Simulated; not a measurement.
ZnCl2 (CdCl2 type), relaxed with r2SCAN+rVV10, was run in a PAW code under altered settings. All numbers are computed, without spin polarisation but where a row says otherwise.

```
CELL_PARAMETERS angstrom
1.76772 1.02059 5.80769
-1.76772 1.02059 5.80769
0.00000 -2.04119 5.80769
ATOMIC_POSITIONS crystal
Zn 0.00000 0.00000 0.00000
Cl 0.25514 0.25514 0.25514
Cl 0.74486 0.74486 0.74486
```

The base run's other keys:
```yaml
kpoints:
  mp_grid: { grid: [4, 4, 4] }
hamiltonian:
  xc: hse06
scf:
  occupations: { method: fixed }
  n_extra_bands: 4
```

It takes 14 iterations with 1219 plane waves at 420 eV and 13 k points, and leaves a mean stress of +1.87 GPa. The gap over this mesh is 5.877 eV. It ran on 4 threads of Arm Neoverse N1, on a shared host.

Outcomes, with energy and stress as changes against the base:

| setting | outcome | ΔF (meV/atom) | Δ mean stress (GPa) | gap on the mesh (eV) | iterations | wall time |
| --- | --- | --- | --- | --- | --- | --- |
| PBE hybrid, exx coeff 0.2, unscreened | converged | – | +0.1 | 6.139 | 13 | 16 s |
| hamiltonian.xc: hiss | refused | – | – | – | – | 1.4 s |
| scf.exx.singularity: regularized | converged | 0.0 | 0.0 | 5.877 | 14 | 16 s |
| PBE hybrid, exx coeff 0.75, omega 0.2078 1/Å | converged | – | -1.9 | 9.131 | 21 | 20 s |
| kpoints.mp_grid.grid: [2, 2, 2] | converged | +245 | +3.7 | 5.940 | 15 | 4.8 s |

A dash marks a value that wasn't obtained or can't be compared. Stress is positive in compression. The base took 18 s.

- PBE hybrid, exx coeff 0.2, unscreened. That is 20 % exact exchange, at all ranges, against HSE06's 25 % screened at 0.208 1/Å. The mean stress moves by +0.1 GPa and the gap on the mesh by +0.263 eV (to 6.139). Totals of different functionals aren't comparable.
- hamiltonian.xc: hiss. It is rejected at once. Error: inconsistent input (scf.exx.singularity, hamiltonian.xc): left to auto with a screened hybrid — auto would keep the own limit of the kernel of several ranges that all end (none), and with it the interaction's periodic images, which move energies and levels by what the mesh and the cell leave; type `singularity […]
- PBE hybrid, exx coeff 0.75, omega 0.2078 1/Å. That is 75 % exact exchange, screened with ω = 0.2078 1/Å, against HSE06's 25 % screened at 0.208 1/Å. The mean stress moves by -1.9 GPa and the gap on the mesh by +3.255 eV (to 9.131). Totals of different functionals aren't comparable.
- kpoints.mp_grid.grid: [2, 2, 2]. The free energy moves by +245 meV an atom, the mean stress by +3.7 GPa and the gap on the mesh by +0.064 eV (to 5.940). The mesh is too coarse.

Within 1 meV an atom, 0.1 GPa and 0.005 eV of the base stay: scf.exx.singularity: regularized.

The stress of a hybrid is loosely converged in these runs.

The meshes of the hybrids are coarse, so their gaps aren't converged to the digits shown.
